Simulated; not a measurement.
Level of theory: DFT PBE, scalar-relativistic, plane waves, PAW. Settings: cutoff 420 eV, Γ-centred meshes spaced at most about 0.3 Å⁻¹, and about 0.25 Å⁻¹ or finer for metals (2π included), Gaussian smearing. No spin polarisation.

These are static total energies at zero pressure.

Compare these two cells of MgZnTe3, each relaxed at this level.

A.

```cif
data_structure
_symmetry_space_group_name_H-M 'Pm-3m'
_symmetry_Int_Tables_number 221
_cell_length_a 5.4924
_cell_length_b 5.4924
_cell_length_c 5.4924
_cell_angle_alpha 90.000
_cell_angle_beta 90.000
_cell_angle_gamma 90.000
_cell_volume 165.69
loop_
_atom_site_label
_atom_site_type_symbol
_atom_site_symmetry_multiplicity
_atom_site_Wyckoff_symbol
_atom_site_fract_x
_atom_site_fract_y
_atom_site_fract_z
_atom_site_occupancy
Mg1 Mg 1 a 0.00000 0.00000 0.00000 1
Zn1 Zn 1 b 0.50000 0.50000 0.50000 1
Te1 Te 3 d 0.50000 0.00000 0.00000 1
```

B.

```cif
data_structure
_symmetry_space_group_name_H-M 'Pm-3m'
_symmetry_Int_Tables_number 221
_cell_length_a 5.3347
_cell_length_b 5.3347
_cell_length_c 5.3347
_cell_angle_alpha 90.000
_cell_angle_beta 90.000
_cell_angle_gamma 90.000
_cell_volume 151.82
loop_
_atom_site_label
_atom_site_type_symbol
_atom_site_symmetry_multiplicity
_atom_site_Wyckoff_symbol
_atom_site_fract_x
_atom_site_fract_y
_atom_site_fract_z
_atom_site_occupancy
Mg1 Mg 1 a 0.00000 0.00000 0.00000 1
Zn1 Zn 1 b 0.50000 0.50000 0.50000 1
Te1 Te 3 c 0.00000 0.50000 0.50000 1
```

Question: Which would you expect to be lower, and how large is the difference?

Answer: B is lower, by 109 meV/atom. A has the cubic perovskite type, space group Pm-3m (No. 221), 33.1 Å³/atom and no gap on its mesh; B has the cubic perovskite type, space group Pm-3m (No. 221), 30.4 Å³/atom and no gap. Counting Te atoms around Mg and Zn (those within 1.25 times the shortest such distance or 1.15 times the sum of covalent radii, 1.27 where that leaves under three; the shortest distance is added where it exceeds 1.18 times the sum of covalent radii), A has Mg 6, Zn 12 from 3.9 Å and B has Mg 12 from 3.8 Å, Zn 6. The denser one is the lower, and pressure would at first widen the difference. Even the lower one lies +0.25 eV/atom against the reference forms of the elements (uncorrected), so neither is stable at this level. In A, Mg is surrounded by 6 Te at 2.75 Å; around Zn lie 12 Te at 3.88 Å (long against the sum of covalent radii); Te is surrounded by 2 Mg at 2.75 Å, 4 Zn at 3.88 Å and 8 Te at 3.88 Å. In B, around Mg lie 12 Te at 3.77 Å; around Zn lie 6 Te at 2.67 Å; around Te lie 2 Zn at 2.67 Å, 4 Mg at 3.77 Å and 8 Te at 3.77 Å. Both come from invented guesses. The lowest form computed isn't among them: it has space group R32 (No. 155), 32.2 Å³/atom and lies 0.47 eV/atom below the best shown.

Spin–orbit coupling, which can matter for Te, is left out. Cells relaxed within their symmetry can be saddle points. Some types were kept out of the candidates beforehand, so the set may lack a known form.
